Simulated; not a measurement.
EuS: projected DOS by orbital

```yaml
crystal:
  lattice:
    - [0.00000, 3.25312, 3.25312]
    - [3.25312, 0.00000, 3.25312]
    - [3.25312, 3.25312, 0.00000]
  atoms:
    - { symbol: Eu, position: [0.00000, 0.00000, 0.00000] }
    - { symbol: S, position: [0.25000, 0.25000, 0.25000] }
```

Atoms are numbered in the order listed.

The cell was built from the zincblende type and relaxed in the same program, and has space group F-43m; it needn't be a known or the stable phase.

Semilocal functionals without a Hubbard term describe localised f shells poorly; where the shell is localised, the real material differs.

Other magnetic orders may lie lower; this is the state that the run reached.

No spin–orbit coupling, which matters for the heavy atoms here.

Method: DFT, PBE, all-electron LAPW, scalar-relativistic.

Sampling and basis: a Γ-centred 9×9×9 k mesh, Fermi–Dirac smearing of 0.05 eV, basis error target 0.5 meV/atom, spin-polarised from start moments Eu1 7 μB, ending with a cell moment of 7.00 μB.

States per eV for one atom of each kind, in 0.4 eV bins named by their centres, from the valence-band top, projected on a minimal set of Löwdin-orthogonalised atomic shells; orbitals are real harmonics on the Cartesian axes, equal curves share a column, and empty bins are left out, as is all above 3.4 eV, near the top of the computed bands.

Eu1 4f:

```
# E all all_up all_dn fz3_up fz3_dn fxz2_up=fyz2_up=fx(x2-3y2)_up=fy(3x2-y2)_up fxz2_dn=fyz2_dn fz(x2-y2)_up fz(x2-y2)_dn fxyz_up fxyz_dn fx(x2-3y2)_dn=fy(3x2-y2)_dn
-12.5 0.01 0.01 0.01 0.00 0.00 0.00 0.00 0.00 0.00 0.00 0.00 0.00
-4.1 0.03 0.03 0.00 0.00 0.00 0.00 0.00 0.00 0.00 0.02 0.00 0.00
-3.7 0.03 0.02 0.01 0.00 0.00 0.00 0.00 0.00 0.00 0.00 0.00 0.00
-3.3 0.11 0.08 0.02 0.01 0.00 0.01 0.00 0.02 0.00 0.00 0.00 0.00
-2.9 0.02 0.01 0.01 0.00 0.00 0.00 0.00 0.00 0.00 0.00 0.00 0.00
-0.5 0.22 0.22 0.00 0.00 0.00 0.00 0.00 0.00 0.00 0.21 0.00 0.00
-0.1 16.84 16.84 0.00 2.46 0.00 2.46 0.00 2.45 0.00 2.10 0.00 0.00
0.3 0.03 0.03 0.00 0.00 0.00 0.00 0.00 0.00 0.00 0.01 0.00 0.00
0.7 0.07 0.06 0.00 0.00 0.00 0.01 0.00 0.01 0.00 0.03 0.00 0.00
1.1 0.07 0.06 0.01 0.00 0.00 0.00 0.00 0.00 0.00 0.04 0.01 0.00
1.5 0.07 0.04 0.03 0.00 0.00 0.00 0.00 0.00 0.00 0.03 0.02 0.00
1.9 0.08 0.04 0.04 0.00 0.00 0.00 0.00 0.00 0.00 0.03 0.03 0.00
2.3 0.12 0.02 0.10 0.00 0.01 0.00 0.01 0.00 0.00 0.01 0.05 0.01
2.7 0.07 0.01 0.06 0.00 0.01 0.00 0.01 0.00 0.00 0.00 0.01 0.01
3.1 0.13 0.00 0.12 0.00 0.01 0.00 0.02 0.00 0.02 0.00 0.00 0.02
```

Eu1 5d:

```
# E all all_up all_dn dz2_up=dx2-y2_up dz2_dn=dx2-y2_dn dxz_up=dyz_up=dxy_up dxz_dn=dyz_dn=dxy_dn
-12.9 0.05 0.03 0.02 0.00 0.00 0.01 0.00
-12.5 0.53 0.26 0.26 0.00 0.00 0.09 0.09
-4.5 0.01 0.01 0.00 0.01 0.00 0.00 0.00
-4.1 0.50 0.36 0.14 0.09 0.05 0.06 0.01
-3.7 0.44 0.22 0.23 0.04 0.05 0.04 0.05
-3.3 1.27 0.64 0.64 0.08 0.10 0.16 0.15
-2.9 0.12 0.01 0.11 0.00 0.01 0.00 0.03
-0.1 0.25 0.25 0.00 0.02 0.00 0.07 0.00
0.3 0.28 0.28 0.00 0.01 0.00 0.09 0.00
0.7 0.49 0.49 0.00 0.03 0.00 0.14 0.00
1.1 1.05 0.44 0.61 0.05 0.02 0.11 0.19
1.5 0.90 0.33 0.57 0.04 0.04 0.08 0.16
1.9 1.76 1.42 0.34 0.50 0.02 0.14 0.10
2.3 2.09 0.84 1.26 0.35 0.47 0.05 0.11
2.7 1.75 1.15 0.60 0.52 0.24 0.04 0.04
3.1 1.58 0.70 0.87 0.30 0.38 0.03 0.04
```

S2 3p:

```
# E all all_up all_dn pz_up=px_up=py_up pz_dn=px_dn=py_dn
-4.5 0.04 0.04 0.00 0.01 0.00
-4.1 2.07 1.58 0.50 0.53 0.17
-3.7 2.12 0.79 1.32 0.26 0.44
-3.3 6.03 3.05 2.98 1.02 0.99
-2.9 1.34 0.23 1.11 0.08 0.37
-0.1 0.07 0.07 0.00 0.02 0.00
0.3 0.01 0.01 0.00 0.00 0.00
0.7 0.03 0.03 0.00 0.01 0.00
1.1 0.08 0.06 0.02 0.02 0.01
1.5 0.13 0.07 0.06 0.02 0.02
1.9 0.24 0.17 0.07 0.06 0.02
2.3 0.24 0.09 0.15 0.03 0.05
2.7 0.11 0.06 0.04 0.02 0.01
3.1 0.06 0.02 0.04 0.01 0.01
```

Eu1 6s:

```
# E all all_up all_dn
-12.9 0.13 0.08 0.05
-12.5 0.15 0.07 0.08
-4.5 0.01 0.01 0.00
-4.1 0.32 0.25 0.07
-3.7 0.20 0.03 0.18
-3.3 0.04 0.02 0.02
-0.5 0.03 0.03 0.00
-0.1 0.05 0.05 0.00
0.3 0.01 0.01 0.00
0.7 0.06 0.04 0.03
1.1 0.16 0.09 0.07
1.5 0.25 0.10 0.15
1.9 0.24 0.10 0.13
2.3 0.12 0.05 0.07
2.7 0.05 0.01 0.03
3.1 0.04 0.03 0.01
```

S2 3s:

```
# E all all_up all_dn
-12.9 0.66 0.41 0.25
-12.5 3.24 1.56 1.68
-4.1 0.01 0.01 0.00
-3.7 0.01 0.00 0.01
0.3 0.01 0.01 0.00
0.7 0.02 0.01 0.01
1.1 0.04 0.02 0.02
1.5 0.04 0.02 0.02
1.9 0.05 0.03 0.02
2.3 0.04 0.01 0.02
2.7 0.01 0.00 0.01
3.1 0.01 0.01 0.00
```

The run behind this (2 atoms in its input) took 98 s of wall time on one thread (processor not recorded). Launch command: `dft run input.yaml --threads 1 --pin off --max-ram 3072MiB --backend cpu --events-out ev --progress --plain --runs-dir out`. The program was a development build.
